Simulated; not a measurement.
**Two states of VO$_{2}$**

```
CELL_PARAMETERS angstrom
4.57463 0.00000 0.00000
0.00000 4.57463 0.00000
0.00000 0.00000 3.00714
ATOMIC_POSITIONS crystal
V 0.00000 0.00000 0.00000
V 0.50000 0.50000 0.50000
O 0.30400 0.30400 0.00000
O 0.69600 0.69600 0.00000
O 0.80400 0.19600 0.50000
O 0.19600 0.80400 0.50000
```

Single point with PBE, with U_eff = 5.0 eV on V d (all-electron-ortho-atomic projectors). Cutoff 420 eV, PAW datasets, 5×5×8 Γ-centred k mesh, fermi-dirac filling (width 0.1 eV).

State A: V1 up, V2 up (collinear spin). State B: V1 up, V2 down (collinear spin).

Q: Which state is lower, and how do they differ?

A: State A is lower by 6.3 meV an atom at zero smearing.

```tsv
state	free energy (meV/atom)	largest moment in a small sphere (μB)	net moment (μB/cell)	gap on mesh (eV)	pressure (GPa)	largest force (eV/Å)
A	0.0	0.92	2.00	1.12	-5.0	0.35
B	6.3	0.86	0.00	1.47	-5.1	0.36
```

Origin: a known structure type with other elements, at an estimated volume, so it need not be a known compound. Caveats: an odd or shifted mesh can miss the band edges, so this level's true gap may be smaller.

Timing: of two timed runs behind this (inputs of 6 atoms), the shorter needed 36 s of wall time and the longer 37 s, on one thread (processor not recorded). The program was a development build.
